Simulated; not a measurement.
Elements on the sites of an ideal hcp lattice, at a guessed lattice constant:

```yaml
crystal:
  lattice:
    - [3.19813, -5.53932, 0.00000]
    - [3.19813, 5.53932, 0.00000]
    - [0.00000, 0.00000, 10.23401]
  atoms:
    - { symbol: Li, position: [0.33333, 0.16667, 0.12500] }
    - { symbol: Li, position: [0.33333, 0.16667, 0.62500] }
    - { symbol: Li, position: [0.83333, 0.16667, 0.62500] }
    - { symbol: Li, position: [0.66667, 0.83333, 0.37500] }
    - { symbol: Li, position: [0.66667, 0.83333, 0.87500] }
    - { symbol: Li, position: [0.16667, 0.83333, 0.87500] }
    - { symbol: Ca, position: [0.83333, 0.16667, 0.12500] }
    - { symbol: Ca, position: [0.33333, 0.66667, 0.12500] }
    - { symbol: Ca, position: [0.33333, 0.66667, 0.62500] }
    - { symbol: Ca, position: [0.66667, 0.33333, 0.37500] }
    - { symbol: Cu, position: [0.83333, 0.66667, 0.12500] }
    - { symbol: Cu, position: [0.83333, 0.66667, 0.62500] }
    - { symbol: Cu, position: [0.66667, 0.33333, 0.87500] }
    - { symbol: Cu, position: [0.16667, 0.33333, 0.37500] }
    - { symbol: Cu, position: [0.16667, 0.33333, 0.87500] }
    - { symbol: Cu, position: [0.16667, 0.83333, 0.37500] }
```

Cell and atoms were relaxed without symmetry on coarser meshes and computed once more. Theory: DFT PBEsol, scalar-relativistic, plane waves, PAW.

Plane waves to 420 eV, a k mesh through Γ of 6×7×4 on the computed 16-atom cell and Gaussian smearing (0.10 eV); no spin polarisation.

The relaxation ran on 3×3×2 (shifted) and then 4×4×3 k points with a smearing of 0.1 eV, from sites shaken by 0.02 Å.

What does the relaxation give?

A volume of 19.36 Å³/atom and no gap on the mesh. It lies 0.01 eV/atom above the elements' standard states (static lattices, no corrections for gases). The atoms leave their sites by 0.92 Å (root mean square) and 1.51 Å at most, and the cell stretches by up to 15.5 % at fixed volume, so the lattice hasn't survived.

```xyz
16
Lattice="2.8680 -4.9776 0.0566 3.7835 5.5010 0.2070 0.4052 0.1349 8.9671" Properties=species:S:1:pos:R:3 pbc="T T T"
Li    0.5059   -0.1325    0.6678
Li    1.6042   -0.9152    6.4289
Li    3.4337   -3.4111    6.4438
Li    5.8415    1.4169    3.1934
Li    5.2326    0.9602    8.2313
Li    3.3111    3.4502    8.1571
Ca    2.8197   -1.9941    0.3355
Ca    3.0283    1.5307    1.8213
Ca    3.6436    1.9591    5.4513
Ca    3.6086   -1.4447    3.9557
Cu    5.1210   -0.6321    1.6534
Cu    6.0150   -0.0345    5.4223
Cu    4.1337   -0.7366    6.7270
Cu    1.3368    0.4488    4.1347
Cu    2.6579    0.8310    7.9905
Cu    4.1009    4.0466    3.2145
```

Cost: 2 runs of about 37 core-minutes in all (earlier runs that led there not counted), on Arm Neoverse V1 (shared hosts).